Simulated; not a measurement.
# Li₂Se (antifluorite): gap against strain (uniaxial along x, other directions held)

Li₂Se in the antifluorite structure, relaxed with r2SCAN in a PAW code, then strained (uniaxial along x, other directions held; changes of length per length, axes as in the cell below) with the atoms relaxed again within the symmetry that is left. Space group Fm-3m (No. 225), cubic; a = 5.987 Å in the conventional setting, 17.88 Å³ an atom. Around Se lie 8 Li at 2.59 Å; around Li lie 4 Se at 2.59 Å. No spin polarisation and no zero-point or thermal motion.

```
Se Li
1.0
     0.00000    2.99352    2.99352
     2.99352    0.00000    2.99352
     2.99352    2.99352    0.00000
Se Li
1 2
Direct
  0.00000 0.00000 0.00000
  0.25000 0.25000 0.25000
  0.75000 0.75000 0.75000
```

Gaps are the least over each mesh (PBE 8×8×8, r2SCAN 8×8×8, HSE06 6×6×6 when unstrained) and the special points, which keep their unstrained names; stress is the change from the unstrained cell, compression positive.

| strain (%) | gap, PBE (eV) | gap, r2SCAN (eV) | gap, HSE06 (eV) | edges, HSE06 | stress along the strain, r2SCAN (GPa) | energy rise, r2SCAN (meV/atom) |
| --- | --- | --- | --- | --- | --- | --- |
| -2.57 | 2.830 | 3.332 | 3.669 | Γ → X | +1.87 | 2.6 |
| -2.5 | 2.834 | 3.336 | 3.674 | Γ → X | +1.82 | 2.4 |
| 0.0 | 2.974 | 3.478 | 3.816 | Γ → X | 0.00 | 0.0 |
| +2.7 | 2.931 | 3.431 | – | – | -1.83 | 2.9 |
| +4.07 | 2.909 | 3.408 | 3.746 | Γ → X | -2.71 | 6.4 |

Between zero and the nearest strains the slope of the HSE06 gap against strain is +0.057 eV per percent for negative and -0.017 for positive strain; it falls either way, as happens when edge states split or other valleys take over.

Spin-orbit coupling is left out.

The meshes of the hybrids are coarse, so their gaps aren't converged to the digits shown.

Wall times with 3 atoms in the input: PBE single point (5 runs), 0.93 to 2.4 s each; r2SCAN single point (5 runs), 2.1 to 5.1 s each; HSE06 single point (4 runs), 33 to 75 s each. They ran on 2 to 4 threads of Arm Neoverse V1 or Arm Neoverse V2 (where recorded). Launch command of the longest: `dft run input.yaml --threads 2 --pin off --max-ram 2211MiB --backend cpu --events-out ev --progress --plain --runs-dir out`. The times give a sense of scale, and aren't a controlled comparison. Some hosts were shared, so the times are rough. The program was a development build.
